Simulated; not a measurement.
All numbers below come from an electronic-structure code, DFT PBE, scalar-relativistic, plane waves, PAW. Settings: cutoff 420 eV, Γ-centred meshes spaced at most about 0.3 Å⁻¹, and about 0.25 Å⁻¹ or finer for metals (2π included), Gaussian smearing. No spin polarisation.

Temperature and zero-point effects are left out.

Two relaxed structures of Si₅P:

A.

```yaml
crystal:
  lattice:
    - [4.41044, 0.00000, 0.00000]
    - [-2.20522, 3.81955, 0.00000]
    - [0.00000, 0.00000, 5.23745]
  atoms:
    - { symbol: Si, position: [0.33333, 0.66667, 0.25288] }
    - { symbol: Si, position: [0.66667, 0.33333, 0.25288] }
    - { symbol: Si, position: [0.66667, 0.33333, 0.74712] }
    - { symbol: Si, position: [0.33333, 0.66667, 0.74712] }
    - { symbol: Si, position: [0.00000, 0.00000, 0.00000] }
    - { symbol: P, position: [0.00000, 0.00000, 0.50000] }
```

B.

```yaml
crystal:
  lattice:
    - [2.51714, -4.26765, 0.00000]
    - [2.51714, 4.26765, 0.00000]
    - [0.00000, 0.00000, 4.99790]
  atoms:
    - { symbol: Si, position: [0.00000, 0.50000, 0.50000] }
    - { symbol: Si, position: [0.50000, 0.00000, 0.50000] }
    - { symbol: Si, position: [0.00000, 0.50000, 0.00000] }
    - { symbol: Si, position: [0.50000, 0.00000, 0.00000] }
    - { symbol: Si, position: [0.50000, 0.50000, 0.50000] }
    - { symbol: P, position: [0.50000, 0.50000, 0.00000] }
```

Problem. Which would you expect to be lower, and how large is the difference?

Solution. B is lower, by 179 meV/atom. A has space group P6/mmm (No. 191), 14.7 Å³/atom and no gap on its mesh; B has space group Cmmm (No. 65), 17.9 Å³/atom and no gap. Counting Si atoms around P (those within 1.25 times the shortest such distance or 1.15 times the sum of covalent radii, 1.27 where that leaves under three; a plus sign parts nearer from farther groups; the shortest distance is added where it exceeds 1.18 times the sum of covalent radii), A has P 2+12 from 2.6 Å and B has P 6. A and B both hold Si–Si bonds in all directions. The lower one is the more open, so pressure narrows the difference. Even the lower one lies +0.36 eV/atom against the reference forms of the elements (uncorrected), so neither is stable at this level. Both come from invented guesses. Shaken at random and relaxed again, B falls into a cell with space group Amm2 (No. 38), 222 meV/atom lower and the lowest form computed, so it is a saddle point or a shallow minimum.

Cells without such a test can be saddle points. Some structure types and database cells were kept out of the candidates from the start, so a known form may be missing.
